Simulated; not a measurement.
Level of theory: DFT PBE, scalar-relativistic, plane waves, PAW. All cells share a 420 eV cutoff and Γ-centred k meshes spaced at most about 0.3 Å⁻¹ (2π included). No spin polarisation in the final relaxations.

These are static total energies at zero pressure.

Two forms of Mg2Cd3O5 were relaxed alike.

A.

Space group I4/mmm (No. 139). a = 3.267 Å, b = 3.267 Å, c = 22.970 Å, α = 90.00°, β = 90.00°, γ = 90.00°
```
atom  site  symmetry       x       y       z
  Mg    4e       4mm  0.5000  0.5000  0.4023
  Cd    4e       4mm  0.5000  0.5000  0.1988
  Cd    2b     4/mmm  0.5000  0.5000  0.0000
   O    4e       4mm  0.5000  0.5000  0.3073
   O    4e       4mm  0.0000  0.0000  0.4012
   O    2a     4/mmm  0.0000  0.0000  0.0000
```

B.

Space group R-3m:H (No. 166). a = 3.214 Å, b = 3.214 Å, c = 40.182 Å, α = 90.00°, β = 90.00°, γ = 120.00°
```tsv
atom	site	symmetry	x	y	z
Mg	6c	3m	0.6667	0.3333	0.7321
Cd	3a	-3m	0.0000	0.0000	0.0000
Cd	6c	3m	0.3333	0.6667	0.8692
O	6c	3m	0.0000	0.0000	0.7035
O	6c	3m	0.0000	0.0000	0.9061
O	3b	-3m	0.6667	0.3333	0.8333
```

Question: Which form is favoured at zero pressure, and by what margin per atom?

Answer: B is lower, by 55 meV/atom. A has Mg and Cd ordered on rock salt sites, space group I4/mmm (No. 139), 12.3 Å³/atom and a gap of 0.14 eV on its mesh; B has Mg and Cd ordered on rock salt sites, space group R-3m (No. 166), 12.0 Å³/atom and a gap of 0.83 eV. In A, Mg is surrounded by 6 O at 2.18–2.31 Å; Cd on a site of symmetry 4mm has 5 O at 2.30–2.31 Å and 1 O at 2.49 Å; O on a site of symmetry 4mm is surrounded by 1 Mg at 2.18 Å, 4 Cd at 2.31 Å and 1 Cd at 2.49 Å; 3 more sites not described. In B, Mg has 6 O at 2.18 Å; Cd on a site of symmetry -3m is surrounded by 6 O at 2.37 Å; O on a site of symmetry 3m is surrounded by 3 Mg at 2.18 Å and 3 Cd at 2.37 Å; 3 more sites not described. Both come from invented guesses.

Kohn–Sham gaps at this level usually fall short of measured ones.

Of two of the runs behind this (PBE cell relaxation; inputs of 10 atoms), the shorter needed 1.9 min of wall time and the longer 2.8 min, on 4 threads of Intel Xeon at 2.5 GHz (Skylake/Cascade Lake). Launch command: `dft run input.yaml --threads 4 --pin off --max-ram 8192MiB --backend cpu --events-out ev --progress --plain --runs-dir out`. The hosts were shared with other jobs. The program was a development build.
